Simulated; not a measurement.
Method: DFT PBE, scalar-relativistic, plane waves, PAW. Cutoff 420 eV, Γ-centred meshes of about 0.25 Å⁻¹ or finer for metals and 0.3 Å⁻¹ for insulators (2π included), Gaussian smearing. No spin polarisation.

All energies are static (0 K, no zero-point motion).

Compare these two cells of Sn4C, each relaxed at this level.

1.

```yaml
crystal:
  lattice:
    - [5.02998, 0.00000, 0.00000]
    - [0.00000, 5.02998, 0.00000]
    - [0.00000, 0.00000, 5.02998]
  atoms:
    - { symbol: Sn, position: [0.74843, 0.25157, 0.74843] }
    - { symbol: Sn, position: [0.25157, 0.74843, 0.74843] }
    - { symbol: Sn, position: [0.74843, 0.74843, 0.25157] }
    - { symbol: Sn, position: [0.25157, 0.25157, 0.25157] }
    - { symbol: C, position: [0.00000, 0.00000, 0.00000] }
```

2.

```yaml
crystal:
  lattice:
    - [3.47176, 0.00000, 0.00000]
    - [-1.73588, 3.00663, 0.00000]
    - [0.00000, 0.00000, 10.93113]
  atoms:
    - { symbol: Sn, position: [0.33333, 0.66667, 0.87528] }
    - { symbol: Sn, position: [0.33333, 0.66667, 0.37918] }
    - { symbol: Sn, position: [0.66667, 0.33333, 0.12472] }
    - { symbol: Sn, position: [0.66667, 0.33333, 0.62082] }
    - { symbol: C, position: [0.00000, 0.00000, 0.00000] }
```

**Question.** Which would you expect to be lower, and how large is the difference?

**Answer.** Cell 2 is lower, by 88 meV/atom. Cell 1 has space group P-43m (No. 215), 25.5 Å³/atom and no gap on its mesh; cell 2 has space group P-3m1 (No. 164), 22.8 Å³/atom and no gap. Counting Sn atoms around C (those within 1.25 times the shortest such distance or 1.15 times the sum of covalent radii, 1.27 where that leaves under three), cell 1 has C 4 and cell 2 has C 6. The denser one is the lower, and pressure would at first widen the difference. Even the lower one lies +0.55 eV/atom against the reference forms of the elements (uncorrected), so neither is stable at this level. In cell 1, Sn has 1 C at 2.19 Å and 12 Sn at 3.53–3.58 Å; around C lie 4 Sn at 2.19 Å. In cell 2, around Sn on its first site lie 3 C at 2.42 Å and 12 Sn at 3.38–3.47 Å; Sn on its second site is surrounded by 12 Sn at 3.32–3.47 Å; around C lie 6 Sn at 2.42 Å. Both come from trial cells of a structure search.

Cells relaxed within their symmetry can be saddle points.

Wall times, where recorded: PBE cell relaxation (2 runs, 5 atoms), 45 to 92 s each on one thread; PBE phonon run, 4.9 min on 3 threads. They ran on Arm Neoverse V2. Launch command of the longest: `dft run input.yaml --threads 3 --pin off --max-ram 7680MiB --backend cpu --events-out ev --progress --plain --runs-dir out`. Each time covers all that its run computed. The hosts were shared with other jobs. The program was a development build.
